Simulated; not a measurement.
# Structures of SnAs$_{3}$: which is lowest?

Plane-wave DFT with scalar-relativistic PAW potentials, cutoff 420 eV, Γ-centred meshes chosen by cell and gap, Gaussian smearing with energies taken to zero width. Every cell was relaxed (cell and atoms) in a run of its own, within the symmetry of its start. Functional: PBE.

Relaxed structures (starts from databases or built by putting these elements on another compound's sites):
A. P6_3/mmc, 8 atoms in the computed cell, a = 4.933 Å, c = 9.416 Å; sites (symmetry × multiplicity) Sn -6m2 × 2, As -6m2 × 2 + 3m. × 4; start: built
B. Fm-3m, 4 atoms in the computed cell, a = 6.948 Å; sites (symmetry × multiplicity) Sn m-3m × 4, As -43m × 8 + m-3m × 4; start: built
C. Pm-3n, 8 atoms in the computed cell, a = 5.583 Å; sites (symmetry × multiplicity) Sn m-3. × 2, As -4m.2 × 6; start: built
D. Pm-3m, 4 atoms in the computed cell, a = 4.413 Å; sites (symmetry × multiplicity) Sn m-3m × 1, As 4/mm.m × 3; start: built

Rank them by energy. Could pressure change the order?

```csv
structure,group,E − E(lowest) (meV/atom),V (Å³/atom),gap on mesh (eV)
B,Fm-3m,0.0,20.97,0.00
D,Pm-3m,44,21.49,0.00
A,P6_3/mmc,95,24.81,0.00
C,Pm-3n,115,21.75,0.00
```

B is lowest, 44 meV/atom under D. The lowest is also the densest of these, so pressure wouldn't bring one of the others in at first order. Other structures may lie lower than all of these, and vibrations aren't counted.

Timing: 4 timed runs behind this (PBE cell relaxation; inputs of 4 to 8 atoms) took 28 s to 4.8 min of wall time each, on one thread of Arm Neoverse V2 or Intel Xeon at 2.5 GHz (Skylake/Cascade Lake). Launch command: `dft run input.yaml --threads 1 --pin off --max-ram 2560MiB --backend cpu --events-out ev --progress --plain --runs-dir out`. The hosts were shared, and the program was a development build.
